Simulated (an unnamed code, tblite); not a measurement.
CrSe2: GFN1-xTB, run from Python

These are simulated results from tblite 0.8.0, not measurements. The cell was built from a prototype and was relaxed with r2SCAN in plane waves (unnamed code). It may be hypothetical. It is a single sheet, repeated along a and b, with vacuum along c. All runs are without spin polarisation, and a magnetic state may lie lower.

In-plane lattice: a = 3.233 Å, b = 3.233 Å, γ = 120.0°; thickness between the outer nuclei 3.10 Å. Around Cr lie 6 Se at 2.43 Å; around Se lie 3 Cr at 2.43 Å.

tblite solves periodic systems at the zone centre alone, so the script builds a cluster of 3×3×1 conventional cells (27 atoms), which folds in a coarse mesh of k points.

Input script:

```python
import json
from ase import Atoms
from ase.build import make_supercell
from ase.units import Bohr, GPa, Hartree
from tblite.interface import Calculator

atoms = Atoms(['Cr', 'Se', 'Se'],
              cell=[[3.23300725, 0.0, 0.0], [-1.61650363, 2.79986641, 0.0], [0.0, 0.0, 29.99834864]],
              scaled_positions=[[0.0, 0.0, 0.300016514], [0.333333333, 0.666666667, 0.351657479], [0.666666667, 0.333333333, 0.24837555]],
              pbc=True)
cluster = make_supercell(atoms, [[3, 0, 0], [0, 3, 0], [0, 0, 1]])
calc = Calculator('GFN1-xTB', cluster.numbers, cluster.positions / Bohr, lattice=cluster.cell[:] / Bohr, periodic=cluster.pbc)
calc.set('temperature', 0.02 / Hartree)
calc.set('max-iter', 150)
res = calc.singlepoint()
levels = res.get('orbital-energies') * Hartree
nv = round(res.get('orbital-occupations').sum() / 2)
cells = len(cluster) // len(atoms)
out = {'energy_per_cell': res.get('energy') * Hartree / cells, 'homo': levels[nv - 1], 'lumo': levels[nv],
       'stress': (-res.get('virial') * Hartree / cluster.get_volume() / GPa).tolist(), 'charges': res.get('charges')[:len(atoms)].tolist(), 'electrons': 2 * nv / cells}
json.dump(out, open('results.json', 'w'))
for key, value in out.items():
    print(key, value)
```

Command: `python run.py`.

The log:

```
------------------------------------------------------------
  cycle        total energy    energy error   density error
------------------------------------------------------------
      1     -72.91354034374  -7.2889917E+01   8.2781180E-01
      2     -47.07096422508   2.5842576E+01   2.4553803E+00
      3     -73.35084369223  -2.6279879E+01   9.3785816E-01
      4     -73.67993525904  -3.2909157E-01   6.3735973E-01
      5     -78.02913926428  -4.3492040E+00   1.2195079E-01
      6     -78.09561102926  -6.6471765E-02   7.6405874E-02
      7     -78.13901201064  -4.3400981E-02   5.5073457E-02
      8     -78.13953906774  -5.2705711E-04   5.4028651E-02
      9     -78.16638607581  -2.6847008E-02   7.6870798E-03
     10     -78.16621840728   1.6766853E-04   8.3609963E-03
     11     -78.16531970538   8.9870191E-04   1.1386125E-02
     12     -78.16694527737  -1.6255720E-03   1.0194261E-03
     13     -78.16694752212  -2.2447508E-06   7.6866448E-04
     14     -78.16693241503   1.5107082E-05   1.2431552E-03
     15     -78.16695459736  -2.2182329E-05   3.6279514E-04
     16     -78.16695524251  -6.4515055E-07   2.4668443E-04
     17     -78.16695586915  -6.2664051E-07   2.4823519E-05
     18     -78.16695587264  -3.4853684E-09   1.5614227E-05
------------------------------------------------------------

energy_per_cell -236.33680117778601
homo -9.041537585991083
lumo -9.031363890385785
stress [[-1.8989147260514618, -3.311270346649604e-06, 2.788981091524191e-09], [-3.311270346744086e-06, -1.898918511863017, -2.3671213549405136e-09], [2.7889811179974636e-09, -2.367121236043114e-09, -0.8417552305466872]]
charges [0.04800036859962509, -0.023976911596752068, -0.023977267843468722]
electrons 18.0
```

The cycle table is in hartree for the whole cluster, and the lines after it are in eV (the energy for one cell). The printed stress is in GPa and positive in compression, and the pressure is its mean diagonal, here averaged over the vacuum too.

GFN1-xTB gives a level spacing of 0.01 eV, too small to call a gap. On the same cell, plane-wave PBE (unnamed code, 12×12×1 k points and the special points) gives no gap (an overlap of 0.07 eV at the points read) and r2SCAN no gap (an overlap of 0.08 eV at the points read); on shared hosts these took about 9 and 24 core-seconds on the 3-atom cell.

xTB was fitted mostly to molecules, and a small cluster samples few k points, so gaps, pressures and kinks along a curve can be far from a solid's.

Spin-orbit coupling is left out.
